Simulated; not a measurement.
Theory: DFT PBE, scalar-relativistic, plane waves, PAW. Settings: cutoff 420 eV, Γ-centred meshes spaced at most about 0.3 Å⁻¹ (2π included), Gaussian smearing. No spin polarisation.

Temperature and zero-point effects are left out.

**Question.** Which of these relaxed structures of BeZn3Se4 is the lowest in energy?
A. Space group P-43m (No. 215), cubic, a = 5.835 Å. Be is surrounded by 4 Se at 2.35 Å and 6 Zn at 2.92 Å; Zn has 4 Se at 2.47 Å and 2 Be at 2.92 Å; Se is surrounded by 1 Be at 2.35 Å and 3 Zn at 2.47 Å.
B. Space group P-43m (No. 215), cubic, a = 5.592 Å. Around Be lie 4 Se at 2.28 Å; Zn is surrounded by 4 Se at 2.47 Å; Se has 1 Be at 2.28 Å and 3 Zn at 2.47 Å.

**Answer.** B. The other, A, lies 100 meV/atom higher. Counting Se atoms around Be and Zn (those within 1.25 times the shortest such distance or 1.15 times the sum of covalent radii): B has Be 4, Zn 4; A has Be 4, Zn 4. Both come from invented guesses. The lowest form computed isn't among them: it has Be and Zn ordered on zinc blende sites, space group I-42m (No. 121), 21.8 Å³/atom and lies 7 meV/atom below the best shown.

Cells relaxed within their symmetry can be saddle points. Some structure types and database cells were kept out of the candidates from the start, so a known form may be missing.
